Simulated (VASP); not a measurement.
From an unnamed-code input to VASP: MgTe (rocksalt)

Unnamed-code input

```yaml
crystal:
  lattice:
    - [0.0, 2.9754042771, 2.9754042771]
    - [2.9754042771, 0.0, 2.9754042771]
    - [2.9754042771, 2.9754042771, 0.0]
  atoms:
    - { symbol: Mg, position: [0.0, 0.0, 0.0] }
    - { symbol: Te, position: [0.5, 0.5, 0.5] }
kpoints:
  mp_grid: { grid: [8, 8, 8] }
  band_path:
    path:
      - [0.0, 0.0, 0.0]
      - [0.5, 0.0, 0.5]
      - [0.5, 0.25, 0.75]
      - [0.375, 0.375, 0.75]
      - [0.5, 0.5, 0.5]
      - [0.625, 0.25, 0.625]
      - [0.075, 0.075, 0.15]
    npoints: 1
hamiltonian:
  xc: lda
scf:
  occupations: { method: fixed }
  n_extra_bands: 4
output:
  forces: true
  stress: true
  eigenvalues: true
```

Task: Write VASP inputs for this cell and level of theory.

Result: 

INCAR

```
PREC = Accurate
NSW = 0
IBRION = -1
LCHARG = .TRUE.
GGA = CA
EDIFF = 1E-7
LWAVE = .FALSE.
ISMEAR = 0
LREAL = .FALSE.
ENCUT = 520
SIGMA = 0.01
NELM = 120
ISIF = 2
NBANDS = 11
LASPH = .TRUE.
LELF = .TRUE.
```

KPOINTS

```
KPOINTS created by Atomic Simulation Environment
0
Gamma
8 8 8
0 0 0
```

KPOINTS_OPT

```
special points
7
Reciprocal
0.0000000000 0.0000000000 0.0000000000 1
0.5000000000 0.0000000000 0.5000000000 1
0.5000000000 0.2500000000 0.7500000000 1
0.3750000000 0.3750000000 0.7500000000 1
0.5000000000 0.5000000000 0.5000000000 1
0.6250000000 0.2500000000 0.6250000000 1
0.0750000000 0.0750000000 0.1500000000 1
```

POSCAR

```
Mg Te
 1.0000000000000000
    -0.0000000000000000    2.9754042771491207    2.9754042771491207
     2.9754042771491207   -0.0000000000000000    2.9754042771491207
     2.9754042771491207    2.9754042771491207    0.0000000000000000
 Mg  Te
   1   1
Cartesian
 -0.0000000000000000 -0.0000000000000000  0.0000000000000000
  2.9754042771491203  2.9754042771491203  2.9754042771491203
```

VASP ran with the recommended LDA PAW datasets (8 valence electrons in the cell). Other inputs would serve too.

```
                            unnamed      VASP
gap between bands v and c   0.35 eV   0.33 eV
         least direct gap   1.99 eV   2.01 eV
                 pressure  -2.5 GPa  -2.7 GPa
```

Each program uses its own PAW datasets. VASP's cell holds 8 valence electrons and the unnamed code's 26. LDA means the Perdew–Zunger form with relativistic exchange in VASP and the Perdew–Wang form in the unnamed code. The unnamed code's stress includes a Pulay correction; VASP's doesn't.

Timing: the LDA single point behind this (2 atoms in its input) took 14 s of wall time on one MPI rank of Intel Xeon Platinum 8488C. Launch command: `mpirun -np 1 vasp_std`. The host was shared, so the time is rough.
